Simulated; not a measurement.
Theory: DFT PBE, scalar-relativistic, plane waves, PAW. All cells share a 420 eV cutoff and Γ-centred k meshes spaced at most about 0.3 Å⁻¹ (about 0.25 or finer for metals, 2π included). No spin polarisation in the final relaxations.

Temperature and zero-point effects are left out. All come from trial cells, and lower structures may exist.

Question: These unrelaxed guesses for BeAlS3 are each relaxed within their symmetry. Order them by the energy at which they end, lowest first.
A.

```
Be Al S
1.0
     3.07514    1.77543    2.53718
    -3.07514    1.77543    2.53718
     0.00000   -3.55087    2.53718
Be Al S
1 1 3
Direct
  0.50000 0.50000 0.50000
  0.00000 0.00000 0.00000
  0.00000 0.50000 0.50000
  0.50000 0.00000 0.50000
  0.50000 0.50000 0.00000
```

B.

```
Be Al S
1.0
     4.24285    0.00000    0.00000
     0.00000    4.24285    0.00000
     0.00000    0.00000    4.26215
Be Al S
1 1 3
Direct
  0.00000 0.00000 0.00000
  0.50000 0.50000 0.48200
  0.50000 0.50000 0.01600
  0.50000 0.00000 0.51500
  0.00000 0.50000 0.51500
```

C.

```
Be Al S
1.0
     2.89646   -3.20878    0.00000
     2.89646    3.20878    0.00000
     0.00000    0.00000    4.08023
Be Al S
1 1 3
Direct
  0.50000 0.50000 0.50000
  0.00000 0.00000 0.00000
  0.00000 0.00000 0.50000
  0.00000 0.50000 0.00000
  0.50000 0.00000 0.00000
```

D.

```
Be Al S
1.0
     4.13477    0.00000    0.00000
     0.00000    4.13477    0.00000
     0.00000    0.00000    5.47065
Be Al S
1 1 3
Direct
  0.00000 0.00000 0.50000
  0.00000 0.00000 0.00000
  0.50000 0.00000 0.50000
  0.00000 0.50000 0.50000
  0.50000 0.50000 0.00000
```

Answer: B (ends in P4mm, 0 meV/atom), A (ends in R-3m, 0.38 eV/atom), C (ends in Cmmm, 0.40 eV/atom), D (ends in P4/mmm, 0.44 eV/atom).

No dispersion correction is applied, so the spacing and binding between layers, chains or molecules are poorly described (P4mm, P4/mmm), and this can change margins and order among such cells. In P4mm, R-3m, Cmmm, P4/mmm an odd number of electrons in the primitive cell allows no gap without spin; a larger cell or a magnetic state could open one. A magnetic state wasn't ruled out in cells without spin, among them P4mm. Cells relaxed within their symmetry can be saddle points. Some types were kept out of the candidates beforehand, so the set may lack a known form.

Cost: 4 of the runs behind this (PBE cell relaxation; inputs of 5 atoms) needed 26 s to 4.2 min of wall time each, on one thread of Intel Xeon Platinum 8259CL (Skylake/Cascade Lake). Launch command: `dft run input.yaml --threads 1 --pin off --max-ram 2560MiB --backend cpu --events-out ev --progress --plain --runs-dir out`. The hosts were shared, so the times are rough. The program was a development build.
